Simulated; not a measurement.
**A strain series on Rb2Te (antifluorite): epitaxial in the xy plane**

Rb2Te in the antifluorite structure, relaxed with r2SCAN in a plane-wave code, then strained (epitaxial in the xy plane; changes of length per length, axes as in the cell below) with the atoms relaxed again within the symmetry that is left. Space group Fm-3m (No. 225), cubic; a = 8.552 Å in the conventional setting, 52.13 Å³ an atom. Te has 8 Rb at 3.70 Å; Rb has 4 Te at 3.70 Å. No spin polarisation and no zero-point or thermal motion.

```
CELL_PARAMETERS angstrom
0.00000 4.27617 4.27617
4.27617 0.00000 4.27617
4.27617 4.27617 0.00000
ATOMIC_POSITIONS crystal
Te 0.00000 0.00000 0.00000
Rb 0.25000 0.25000 0.25000
Rb 0.75000 0.75000 0.75000
```

Gaps are the least over each mesh (PBE 6×6×6, r2SCAN 6×6×6, HSE06 4×4×4 when unstrained) and the special points, which keep their unstrained names; stress is the change from the unstrained cell, compression positive.

```
strain (%)  free normal strain (%)  gap, PBE (eV)  gap, r2SCAN (eV)  gap, HSE06 (eV)  edges, HSE06  in-plane stress, r2SCAN (GPa)  energy rise, r2SCAN (meV/atom)
     -3.97                   +3.50          1.923             2.304            2.676         X → Γ                          +0.90                            11.4
      -2.0                   +1.60          1.927             2.304            2.677         X → Γ                          +0.46                             2.9
     -1.65                   +1.32          1.925             2.302            2.674         X → Γ                          +0.37                             2.0
       0.0                    0.00          1.915             2.292            2.661         X → Γ                           0.00                             0.0
```

Spin-orbit coupling is left out, which matters wherever the heavy atoms make up the band edges.

The meshes of the hybrids are coarse, so their gaps aren't converged to the digits shown.

Wall times with 3 atoms in the input: PBE single point (4 runs), 1.4 to 2.9 s each; r2SCAN single point (4 runs), 3.5 to 5.5 s each; HSE06 single point (4 runs), 35 to 74 s each. They ran on 2 to 4 threads (processor not recorded). Launch command of the longest: `dft run input.yaml --threads 2 --pin off --max-ram 2211MiB --backend cpu --events-out ev --progress --plain --runs-dir out`. This isn't a like-for-like benchmark. The program was a development build.
